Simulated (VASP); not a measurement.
# A VASP 6.6.1 single-point calculation on SnS2

INCAR

```
NELM = 52
NBANDS = 20
EDIFF = 1E-7
PREC = Accurate
LREAL = .FALSE.
ENCUT = 520
ISMEAR = -1
ISIF = 2
SIGMA = 0.2
ALGO = VeryFast
NSW = 0
LASPH = .TRUE.
LCHARG = .FALSE.
IBRION = -1
LWAVE = .FALSE.
GGA = PS
```

KPOINTS

```
KPOINTS created by Atomic Simulation Environment
0
Gamma
12 12 4
0 0 0
```

POSCAR

```
Sn S
 1.0000000000000000
     3.6607548093737390   -0.0000000000288034    0.0000000000000000
    -1.8303774046619250    3.1703066619581199    0.0000000000000000
     0.0000000000000000    0.0000000000000000    5.9617808852030487
 Sn  S
   1   2
Cartesian
  0.0000000000000000 -0.0000000000000000 -0.0000000000000000
  0.0000000000166299  2.1135377746291453  1.4641569522112923
  1.8303774046951846  1.0567688873001710  4.4976239329917567
```

The recommended PBE PAW datasets give the neutral cell 26 valence electrons.

Command

```
mpirun -np 1 vasp_std
```

Task: How does this run end, and what does it give?

Result: It converged. Results: gap between bands v and c on the k mesh 1.41 eV; least direct gap on the k mesh 1.83 eV; pressure 0.1 GPa; largest force 0.07 eV/Å. Band v is the last that the valence electrons fill when counted band by band, and c is the next.

OSZICAR

```
N       E                     dE             d eps       ncg     rms          rms(c)
RMM:   1     0.824201941029E+01    0.82420E+01   -0.11760E+04  1380   0.137E+03
RMM:   2    -0.778880143581E+01   -0.16031E+02   -0.27540E+03  1380   0.304E+02
RMM:   3    -0.552233108469E+01    0.22665E+01   -0.42054E+02  1380   0.128E+02
RMM:   4    -0.167082010258E+02   -0.11186E+02   -0.19395E+02  1380   0.808E+01
RMM:   5    -0.253604714841E+02   -0.86523E+01   -0.19839E+02  1380   0.672E+01
RMM:   6    -0.292311751490E+02   -0.38707E+01   -0.37186E+02  1380   0.728E+01
RMM:   7    -0.314181593639E+02   -0.21870E+01   -0.69038E+02  1380   0.990E+01
RMM:   8    -0.352356104060E+02   -0.38175E+01   -0.74372E+02  1380   0.983E+01
RMM:   9    -0.963976026102E+01    0.25596E+02   -0.30388E+02  4549   0.129E+02
RMM:  10    -0.140005264008E+02   -0.43608E+01   -0.18630E+01  4722   0.168E+01
...
RMM:  16    -0.142737755371E+02   -0.36871E-03   -0.11564E-02  4482   0.775E-01    0.121E-01
RMM:  17    -0.142738650743E+02   -0.89537E-04   -0.16787E-03  4366   0.322E-01    0.108E-01
RMM:  18    -0.142738796901E+02   -0.14616E-04   -0.80079E-04  3833   0.184E-01    0.863E-02
RMM:  19    -0.142738220397E+02    0.57650E-04   -0.26093E-04  3880   0.158E-01    0.385E-02
RMM:  20    -0.142738202446E+02    0.17951E-05   -0.64070E-05  4447   0.670E-02    0.569E-03
RMM:  21    -0.142738209780E+02   -0.73333E-06   -0.10318E-05  4305   0.211E-02    0.546E-03
RMM:  22    -0.142738207499E+02    0.22803E-06   -0.23785E-06  4020   0.105E-02    0.308E-03
RMM:  23    -0.142738209385E+02   -0.18856E-06   -0.83300E-07  3766   0.551E-03    0.238E-03
RMM:  24    -0.142738208863E+02    0.52164E-07   -0.12189E-07  2614   0.303E-03
   1 F= -.14273821E+02 E0= -.14264691E+02  d E =-.182605E-01
```

Standard output (part)

```
POSCAR found type information on POSCAR SnS
 POSCAR found :  2 types and       3 ions
 LDA part: xc-table for (Slater+PW92), standard interpolation
 POSCAR, INCAR and KPOINTS ok, starting setup
 WAVECAR not read
 entering main loop
WARNING in EDDRMM: call to ZHEGV failed, returncode =   8  4     19
```

On sound settings PBEsol gives a gap of 1.41 eV on its mesh and a pressure of 0.1 GPa for the intended cell.

Cost: the VASP run behind this (3 atoms in its input) took 2.6 min of wall time on one MPI rank of Intel Xeon Platinum 8488C. The host was shared, so the time is rough.
